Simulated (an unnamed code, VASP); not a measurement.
Fe: VASP beside the unnamed code

Contents of INCAR:

```
SYSTEM = Fe
  ALGO = Normal
  EDIFF = 1E-7
  ENCUT = 520
  GGA = RP
  ISIF = 2
  ISMEAR = -1
  LASPH = .TRUE.
  LCHARG = .FALSE.
  LREAL = .FALSE.
  LWAVE = .FALSE.
  NBANDS = 10
  NELM = 100
  PREC = Accurate
  SIGMA = 0.1
```

KPOINTS

```
k-points
0
G
  17 17 17
  0 0 0
```

File POSCAR:

```
Fe
1.0
    0.0000000000      1.6902420362      1.6902420362
    1.6902420362      0.0000000000      1.6902420362
    1.6902420362      1.6902420362      0.0000000000
Fe
1
Direct
    0.0000000000      0.0000000000      0.0000000000
```

Input for the unnamed code:

```yaml
crystal:
  lattice:
    - [0.0, 1.6902420362, 1.6902420362]
    - [1.6902420362, 0.0, 1.6902420362]
    - [1.6902420362, 1.6902420362, 0.0]
  atoms:
    - { symbol: Fe, position: [0.0, 0.0, 0.0] }
hamiltonian:
  xc: rpbe
  pseudopotentials:
    kind: paw
    paw:
      Fe: "pseudopotentials/Fe.paw"
basis:
  ecutwfc: 420
  fft_grid_basis: typed
kpoints:
  mp_grid: { grid: [17, 17, 17], shift: [0, 0, 0] }
magnetization:
  spin_polarized: false
scf:
  occupations: { method: fermi_dirac, width: 0.1 }
  lower_state_search: "off"
output:
  stress: true
```

Alike in both runs: task single point; functional RPBE; k mesh 17 × 17 × 17; occupations fermi-dirac, width 0.1 eV; no spin polarisation.

```csv
,VASP,unnamed code
version,VASP 6.6.1,unnamed code
potentials or method,"VASP PAW PBE potentials, release 64 (Fe)","plane waves (420 eV) with PAW, scalar-relativistic"
plane-wave cutoff (eV),520,420
valence electrons in the cell,8,16
```

```tsv
	VASP	unnamed code	unnamed code less VASP
pressure (GPa)	25.9	26.9	+0.96
```

With one functional, cell and mesh, what is left measures potentials, basis and numerics. The two sets of potentials don't hold the same shells in valence.

Caveats: so large a pressure means that the cell lies far from this level's equilibrium, or that cutoff or potentials fall short (VASP); the potentials were made for another functional, which shifts forces and pressure (VASP); the run has no spin polarisation. Spin polarisation is off, so any magnetic state and its effect on volume and gap are missing.

Run times:

|  | VASP | unnamed code |
| --- | --- | --- |
| wall time | not given | 0.95 s |
| run on | 1 core | 2 threads |
| processor | AMD EPYC 7R13 | Arm Neoverse V1 |
| launch command | `mpirun -np 1 vasp_std > vasp.out` | not recorded |

Each run was timed once on a shared host, so it is rough. A time includes anything else that the run computed. The unnamed code was a development build.
